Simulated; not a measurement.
A 12-atom cell of ZrSn₃O₈ built on the cubic fluorite structure (relaxed group Cmmm) was relaxed with 3 functionals in a PAW code, cell and atoms free, the symmetry of the start kept (meshes: PBE 4×4×8, r2SCAN 4×4×6, PBEsol 4×4×6). Computed, not measured; no magnetism was allowed, and whether the structure is a known phase isn't checked.

The PBE result:
```
Sn O Zr
1.0
     3.69108   -5.14052    0.00000
     3.69108    5.14052    0.00000
     0.00000    0.00000    3.58018
Sn O Zr
3 8 1
Direct
  0.00000 0.50000 0.00000
  0.50000 0.50000 0.50000
  0.50000 0.00000 0.00000
  0.37437 0.12537 0.50000
  0.12537 0.37437 0.50000
  0.87487 0.12513 0.00000
  0.62576 0.37424 0.00000
  0.37424 0.62576 0.00000
  0.12513 0.87487 0.00000
  0.87463 0.62563 0.50000
  0.62563 0.87463 0.50000
  0.00000 0.00000 0.50000
```

The symmetry is Cmmm (No. 65, orthorhombic); a = 7.382 Å, b = 10.281 Å, c = 3.580 Å in the conventional setting, 11.32 Å³ an atom. Sn has 8 O at 2.21–2.25 Å; O has 3 Sn at 2.21–2.25 Å and 1 Zr at 2.25 Å; O has 2 Zr at 2.20 Å and 2 Sn at 2.25 Å; O has 4 Sn at 2.21–2.24 Å; Zr has 8 O at 2.20–2.25 Å.

(1) How does the cell change with PBEsol?

(2) How does the cell change with r2SCAN?

(3) Held at the r2SCAN cell, what mean stress does PBE find, and does its sign point to its own minimum?

Answers

(1) a = 7.293 Å, b = 10.167 Å, c = 3.544 Å; the volume differs by -3.3 % from PBE's. Sn is surrounded by 8 O at 2.18–2.22 Å; O is surrounded by 3 Sn at 2.18–2.22 Å and 1 Zr at 2.22 Å; Sn is surrounded by 8 O at 2.19–2.22 Å (further sites aren't listed).

(2) a = 7.261 Å, b = 10.154 Å, c = 3.550 Å; the volume differs by -3.7 % from PBE's. Around Sn lie 8 O at 2.18–2.21 Å; around O lie 3 Sn at 2.18–2.21 Å and 1 Zr at 2.22 Å (further sites aren't listed).

(3) Yes. PBE +7.93 GPa, and its relaxed volume is +3.8 % from r2SCAN's. Compression counts positive, so a positive stress asks for a larger cell.

Wall time of the runs with 12 atoms in the input: PBE band structure, 15 s; r2SCAN relaxation, 16 s; PBEsol relaxation, 17 s; PBE relaxation, 34 s. They ran on one NVIDIA H100 GPU, with 2 threads of AMD EPYC 7R13 (Zen 3). The times give a sense of scale, and aren't a controlled comparison. The hosts were shared, so the times are rough. The program was a development build.
